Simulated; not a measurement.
An input:

```yaml
crystal:
  lattice:
    - [2.8703945477, 0.0, 0.0]
    - [-1.4351972739, 2.4858345972, 0.0]
    - [0.0, 0.0, 9.493882164]
  atoms:
    - { symbol: Pd, position: [0.0, 0.0, 1.0], spin: 0.379 }
    - { symbol: Pd, position: [0.0, 0.0, 0.5], spin: 0.379 }
    - { symbol: Pd, position: [0.3333333333, 0.6666666667, 0.25], spin: 0.386 }
    - { symbol: Pd, position: [0.6666666667, 0.3333333333, 0.75], spin: 0.386 }
hamiltonian:
  xc: revpbe
  pseudopotentials:
    kind: paw
    paw:
      Pd: "pseudopotentials/Pd.paw"
basis:
  ecutwfc: 420
  fft_grid_basis: typed
kpoints:
  mp_grid: { grid: [15, 15, 4], shift: [0, 0, 0] }
magnetization:
  spin_polarized: true
scf:
  occupations: { method: fermi_dirac, width: 0.05 }
  lower_state_search: "off"
output:
  stress: true
```

Terminal output

```
Engine: dft, aarch64-unknown-linux-gnu
Pseudopotentials: kind: paw
Pseudopotential: Pd, paw, valence charge 18, recommended cutoff 420 eV (normal) 
Functional definition: revPBE
  parameter kappa = 1.245
  parameter beta = 0.06672455060314922
  exchange = pbe_x(kappa = kappa, mu = beta*pi^2/3)
  correlation = pbe_c(beta = beta)
Crystal: 4 atoms, lattice volume = 67.742 Å³
Basis set: ecut = 420 eV, 1315 PW (Γ)
Bands: 45, of which v1, the nominal top of the filled ones, is band 36 counted from 1 (35 counted from 0)
Symmetry: 24 space group operations
Space group: P63/mmc (ITA 194), of the structure as read, at distance tolerance 4.1e-5 Å
Magnetic group: BNS 194.263 (UNI 1493), of the structure as read, at distance tolerance 4.1e-5 Å
k-points: 81 of 900
Non-local potential: Pd, projectors of the file, l = 0: 2, l = 1: 2, l = 2: 2, l = 3: 1
PAW form: soft (Blöchl's): semilocal exchange-correlation on the pseudo side does not see the compensation charge
PAW frozen core: Pd, regenerated for the run's functional, and the local potential with it (the file was generated under x = pbe(κ = 0.804, μ = 0.2195149727645171), c = pbe(β = 0.06672455060314922))
PAW one-centre angular grid: Pd, 590 points (default); XC on 64 Gauss nodes
Initial density: superposition of atomic densities (chi_scale 0.1, normalization cell)
Starting moments: Σ|m| = 1.53 μB on 4 of 4 sites
Initial wavefunctions: pseudopotential atomic-orbital guess
Functional: x = revpbe(κ = 1.245, μ = 0.2195149727645171), c = pbe(β = 0.06672455060314922)
SCF iter   1: F=—  HF=-27916.675187 eV  |F-HF|=—  |Δ(HF+E_count)|=         —  Δρ=7.32e-2 (↑7.32e-2 ↓6.83e-2)  dr2=1.45e1  dr2_m=1.91e-2  M=1.292 μB ∫|m|=1.318 μB  β_m=0.30  ethr=3.10e-3  ⟨swp⟩=6.1  Hψ=26870  notcnv=0  defer=71
spin=Collinear: Kerker preconditioning applied to the charge; magnetization (m = ρ↑ − ρ↓) channel mixes plain (no charge-response kernel on spin).
SCF iter   2: F=—  HF=-27914.236840 eV  |F-HF|=—  |Δ(HF+E_count)|=    2.44e0  Δρ=4.01e-2 (↑4.01e-2 ↓3.94e-2)  dr2=4.65e0  dr2_m=8.06e-3  M=1.309 μB ∫|m|=1.356 μB  β_m=0.30  ethr=3.10e-3  ⟨swp⟩=2.0  Hψ=12550  notcnv=0  defer=353
SCF iter   3: F=—  HF=-27913.187691 eV  |F-HF|=—  |Δ(HF+E_count)|=    1.05e0  Δρ=1.56e-2 (↑1.24e-2 ↓1.56e-2)  dr2=2.29e-1  dr2_m=3.90e-3  M=1.323 μB ∫|m|=1.385 μB  β_m=0.30  ethr=3.10e-3  ⟨swp⟩=2.1  Hψ=11328  notcnv=0  defer=355
SCF iter   4: F=—  HF=-27913.207154 eV  |F-HF|=—  |Δ(HF+E_count)|=   1.95e-2  Δρ=4.44e-3 (↑3.25e-3 ↓4.44e-3)  dr2=3.21e-2  dr2_m=2.36e-3  M=1.331 μB ∫|m|=1.403 μB  β_m=0.30  ethr=3.17e-4  ⟨swp⟩=2.0  Hψ=14704  notcnv=0  defer=414
SCF iter   5: F=—  HF=-27913.213465 eV  |F-HF|=—  |Δ(HF+E_count)|=   6.31e-3  Δρ=2.76e-3 (↑2.76e-3 ↓1.97e-3)  dr2=4.19e-3  dr2_m=1.36e-3  M=1.341 μB ∫|m|=1.421 μB  β_m=1.00  ethr=4.45e-5  ⟨swp⟩=1.0  Hψ=6876  notcnv=0  defer=414
SCF iter   6: F=—  HF=-27913.216249 eV  |F-HF|=—  |Δ(HF+E_count)|=   2.78e-3  Δρ=1.91e-3 (↑1.91e-3 ↓1.57e-3)  dr2=2.35e-3  dr2_m=4.77e-4  M=1.373 μB ∫|m|=1.475 μB  β_m=1.00  ethr=5.82e-6  ⟨swp⟩=2.6  Hψ=11563  notcnv=0  defer=414
SCF iter   7: F=—  HF=-27913.218295 eV  |F-HF|=—  |Δ(HF+E_count)|=   2.05e-3  Δρ=7.75e-4 (↑5.14e-4 ↓7.75e-4)  dr2=2.49e-4  dr2_m=1.97e-4  M=1.400 μB ∫|m|=1.509 μB  β_m=1.00  ethr=3.27e-6  ⟨swp⟩=2.3  Hψ=12062  notcnv=0  defer=414
SCF iter   8: F=—  HF=-27913.218505 eV  |F-HF|=—  |Δ(HF+E_count)|=   2.10e-4  Δρ=4.46e-4 (↑3.89e-4 ↓4.46e-4)  dr2=6.11e-5  dr2_m=7.81e-5  M=1.417 μB ∫|m|=1.530 μB  β_m=1.00  ethr=3.46e-7  ⟨swp⟩=1.5  Hψ=7888  notcnv=0  defer=414
SCF iter   9: F=—  HF=-27913.218667 eV  |F-HF|=—  |Δ(HF+E_count)|=   1.62e-4  Δρ=2.72e-4 (↑2.72e-4 ↓2.25e-4)  dr2=6.60e-6  dr2_m=3.67e-5  M=1.429 μB ∫|m|=1.545 μB  β_m=0.30  ethr=8.49e-8  ⟨swp⟩=2.1  Hψ=12050  notcnv=0  defer=414
Mixer restart at iter 9: flushing history
spin-set hold released at iteration 9 (site moments contracting): the magnetisation degrees of freedom join the quasi-Newton model from the next iteration; the mixer history was flushed
SCF iter  10: F=—  HF=-27913.218833 eV  |F-HF|=—  |Δ(HF+E_count)|=   1.66e-4  Δρ=3.13e-4 (↑3.13e-4 ↓2.57e-4)  dr2=3.13e-6  dr2_m=4.96e-5  M=1.434 μB ∫|m|=1.551 μB  β_m=0.60  ethr=9.17e-9  ⟨swp⟩=2.1  Hψ=10719  notcnv=0  defer=414
SCF iter  11: F=—  HF=-27913.219068 eV  |F-HF|=—  |Δ(HF+E_count)|=   2.35e-4  Δρ=3.88e-4 (↑2.78e-4 ↓3.88e-4)  dr2=1.69e-4  dr2_m=4.87e-5  M=1.454 μB ∫|m|=1.575 μB  β_m=0.76  ethr=4.34e-9  ⟨swp⟩=2.3  Hψ=13370  notcnv=0  defer=414
SCF iter  12: F=—  HF=-27913.219089 eV  |F-HF|=—  |Δ(HF+E_count)|=   2.09e-5  Δρ=2.97e-4 (↑1.98e-4 ↓2.97e-4)  dr2=1.39e-4  dr2_m=2.11e-5  M=1.464 μB ∫|m|=1.587 μB  β_m=0.84  ethr=4.34e-9  ⟨swp⟩=2.3  Hψ=13186  notcnv=0  defer=414
SCF iter  13: F=—  HF=-27913.219093 eV  |F-HF|=—  |Δ(HF+E_count)|=   4.33e-6  Δρ=1.38e-4 (↑1.38e-4 ↓9.02e-5)  dr2=2.53e-5  dr2_m=4.03e-6  M=1.469 μB ∫|m|=1.594 μB  β_m=0.68  ethr=4.34e-9  ⟨swp⟩=2.0  Hψ=12532  notcnv=0  defer=414
SCF iter  14: F=—  HF=-27913.219093 eV  |F-HF|=—  |Δ(HF+E_count)|=   8.31e-7  Δρ=3.14e-5 (↑3.14e-5 ↓2.05e-5)  dr2=1.24e-6  dr2_m=2.16e-7  M=1.473 μB ∫|m|=1.598 μB  β_m=0.84  ethr=4.34e-9  ⟨swp⟩=2.0  Hψ=12120  notcnv=0  defer=414
iter 15 did not close the SCF: its close was put off for a magnetic moment that had not settled (scf_convergence_deferred on its scf_iter line)
SCF iter  15: F=-27913.219093 eV  HF=-27913.219093 eV  |F-HF|=8.47e-9  |Δ(HF+E_count)|=   5.59e-9  Δρ=3.74e-6 (↑3.74e-6 ↓2.26e-6)  dr2=1.30e-8  dr2_m=2.94e-9  M=1.474 μB ∫|m|=1.600 μB  β_m=0.92  ethr=1.39e-10  ⟨swp⟩=2.4  Hψ=22475  notcnv=0
SCF iter  16: F=-27913.219093 eV  HF=-27913.219093 eV  |F-HF|=7.28e-12  |Δ(HF+E_count)|=   2.62e-9  Δρ=3.87e-7 (↑3.12e-7 ↓3.87e-7)  dr2=9.25e-11  dr2_m=5.44e-11  M=1.474 μB ∫|m|=1.600 μB  ethr=1.81e-11  ⟨swp⟩=1.0  Hψ=19265  notcnv=0
SCF 1 converged in 16 iterations: F = -27913.219093 eV  dr2 = 9.25e-11
SCF converged after 16 iterations
Magnetization: 1.4737 μB (36.7369 up, 35.2631 down)
Absolute magnetization: 1.5997 μB (∫|ρ↑−ρ↓|, with the PAW one-centre terms)
Spin contamination: 0.0058 ħ² per cell (⟨S²⟩ above its minimum at these occupations)
Per-site moments (μB) at R_I (Å): [(0.3766398892891827, 1.184037750928026), (0.3766398892891829, 1.184037750928026), (0.38906639752554223, 1.184037750928026), (0.3890663975255423, 1.184037750928026)]
Free energy (F): -27913.219093 eV
Harris-Foulkes:  -27913.219093 eV  (|F-HF|=7.28e-12)
Internal energy: -27913.153330 eV  (E = F + TS)
E sigma→0 (E₀):  -27913.186211 eV
Entropy (-TS):   -0.065763 eV (-16.441 meV/atom)
Fermi energy:    16.510653 eV
--- Per-component energies (eV) ---
  E_band       = -752.852370
  E_kinetic    = 2046.215853
  E_local      = -7767.477007  (includes V_loc(G=0)·N_el)
  E_nonlocal   = 868.125777
  E_hartree    = 3128.456216
  E_xc         = -670.797256
  E_vxc        = -839.996299  (∫ρ·V_xc dr)
  E_paw        = -15023.147382  (= ΣΔE_a)
  E_vpaw       = -1316.633963  (= ΣTr[D̂ρ^β])
  E_aug_tail   = 0.000676  (compensation charges beyond the density's cutoff)
  E_ewald      = -10494.217561
  E_core_change = -0.312647  (= ΣΔE_core)
  E_smearing   = -0.065763  (= −TS)
  E_closure    = 0.000000  (closes the sum)
  Σ components = -27913.219093   (vs F -27913.219093, Δ=0.00e0)
--- Stress (GPa, compression-positive) ---
       -9.092571       0.000000       0.000000
       -0.000000      -9.092571      -0.000000
        0.000000      -0.000000      -9.532034
  P = ⅓ Tr σ = -9.2391 GPa (-92.391 kbar)
```

Launched by

```sh
dft run input.yaml --threads 2 --pin off --max-ram 5120MiB --backend cpu --events-out ev --progress --plain --runs-dir out
```

On 2 threads of Arm Neoverse V1 (shared host) this took about 20 s of wall time and 38 s of CPU time.
